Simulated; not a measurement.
Two states of OsO₂

```
Os O
1.0
     4.71395    0.00000    0.00000
     0.00000    4.71395    0.00000
     0.00000    0.00000    3.09872
Os O
2 4
Direct
  0.00000 0.00000 0.00000
  0.50000 0.50000 0.50000
  0.30400 0.30400 0.00000
  0.69600 0.69600 0.00000
  0.80400 0.19600 0.50000
  0.19600 0.80400 0.50000
```

Method: PBE, with U_eff = 1.87 eV on Os d (all-electron-ortho-atomic projectors); PAW, plane waves to 420 eV, 5×5×8 Γ-centred mesh, gaussian occupations (width 0.022 eV), atoms fixed.

State A: Os1 up, Os2 down (collinear spin). State B: no moments (no spin polarisation).

Which state is lower, and how do they differ?

State A is lower by 26.9 meV an atom at zero smearing.

```
state  free energy (meV/atom)  largest moment in a small sphere (μB)  net moment (μB/cell)  gap on mesh (eV)  pressure (GPa)  largest force (eV/Å)
    A                     0.0                                   0.80                  0.00             metal            -5.8                  0.47
    B                    26.8                                   0.00                  0.00             metal            -9.5                  0.26
```

Origin: a known structure type with other elements, at an estimated volume, so it need not be a known compound.

Of two timed runs behind this (inputs of 6 atoms), the shorter took 45 s of wall time and the longer 61 s, on one thread (processor not recorded). The program was a development build.
